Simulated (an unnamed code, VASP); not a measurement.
# SrTe in VASP and in the unnamed code

POSCAR

```
SrTe
1.0
    0.0000000000      3.7248317955      3.5911103340
    3.7248317955      0.0000000000      3.5911103340
    3.7248317955      3.7248317955      0.0000000000
Sr Te
1 1
Direct
    0.0000000000      0.0000000000      0.0000000000
    0.2500000000      0.2500000000      0.2500000000
```

File INCAR.step1:

```
PREC = Accurate
ENCUT = 520
ISMEAR = 0
SIGMA = 0.01
LREAL = F
LASPH = T
NELM = 100
NBANDS = 15
GGA = PE
ALGO = Normal
EDIFF = 1E-4
LWAVE = T
LCHARG = F
```

Contents of INCAR.step2:

```
PREC = Accurate
ENCUT = 520
EDIFF = 1E-6
ISMEAR = 0
SIGMA = 0.01
LREAL = F
LASPH = T
NELM = 100
ALGO = Normal
ISIF = 2
LWAVE = F
LCHARG = F
METAGGA = R2SCAN
LMIXTAU = T
NBANDS = 15
ISTART = 1
```

The input KPOINTS:

```
Automatic mesh
0
Gamma
  6 6 6
```

Input for the unnamed code:

```yaml
crystal:
  lattice:
    - [0.0, 3.7248317955, 3.591110334]
    - [3.7248317955, 0.0, 3.591110334]
    - [3.7248317955, 3.7248317955, 0.0]
  atoms:
    - { symbol: Sr, position: [0.0, 0.0, 0.0] }
    - { symbol: Te, position: [0.25, 0.25, 0.25] }
kpoints:
  mp_grid: { grid: [6, 6, 6] }
  band_path:
    path:
      - [0.0, 0.0, 0.0]
      - [-0.5, -0.5, 0.0]
      - [-0.375, -0.375, 0.25]
      - [-0.375, 0.0, 0.375]
      - [0.0, 0.0, 0.5]
      - [-0.5, -0.25, 0.25]
    npoints: 1
hamiltonian:
  xc: r2scan
scf:
  occupations: { method: fixed }
  n_extra_bands: 4
output:
  forces: true
  stress: true
  eigenvalues: true
```

Change from the starting cell: uniaxial_z strain -3.6%.

Alike in both runs: task single point; functional r2SCAN; k mesh 6 × 6 × 6; no spin polarisation.

|  | VASP | unnamed code |
| --- | --- | --- |
| version | VASP 6.6.1 | unnamed code |
| potentials or method | VASP PAW PBE potentials, release 64 (Sr_sv, Te) | plane waves, PAW |
| plane-wave cutoff (eV) | 520 | 500 |
| occupations | gaussian, width 0.01 eV | fixed |
| valence electrons in the cell | 16 | 26 |

```csv
,VASP,unnamed code,unnamed code less VASP
gap on the k mesh at the Fermi level (eV),3.28,3.27,-0.004
pressure (GPa),0.9,0.9,-0.06
```

The two sets of potentials don't hold the same shells in valence.

Caveats: the PAW data sets were made with another functional, which shifts forces and pressure a little (VASP); spin-orbit coupling is left out, which moves the levels of the heavy elements. A k mesh can miss the band edges.
